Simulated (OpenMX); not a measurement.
TiO:

```
Ti O
1.0
     3.00939    0.00000    0.00000
     0.00000    3.00939    0.00000
     0.00000    0.00000    3.68042
Ti O
1 1
Direct
  0.00000 0.00000 0.00000
  0.00000 0.00000 0.50000
```

The cell was built by a generator and needn't be a form met in nature.

Base run:

- Program: OpenMX 3.8.5
- Functional: PBE
- Potentials or basis: OpenMX 2013 PBE set, Ti7.0-s3p2d2, O6.0-s2p2d1, grid cutoff 400 Ry
- k mesh: 7 × 7 × 5
- Occupations: fermi-dirac, width 0.05 eV
- Spin: no spin polarisation

Its results: band gap on the k mesh none (metal or under the smearing width); pressure 0.0 GPa.

**Question.** The run is repeated on the same cell with these changes: dispersion from none to D4. What comes out?

**Answer.** Band gap on the k mesh none (metal or under the smearing width); pressure -1.8 GPa.

Dispersion adds attraction, which lowers the pressure at fixed volume and, as a term added to the energy, leaves the levels alone.

Caveats: the basis of atomic orbitals isn't converged, which shifts pressures, moduli and gaps; semilocal functionals often make such compounds metallic where correlation or magnetic order opens a gap, which also shifts bond lengths; pairwise dispersion overbinds metals, which lowers pressure and volume (some runs).

Not every run made on this cell is shown here.

Wall time of the runs with 2 atoms in the input: PBE single point, 52 s; PBE+D4 single point, 52 s. They ran on one thread of Arm Neoverse V1. This isn't a like-for-like benchmark. The hosts were shared with other jobs.
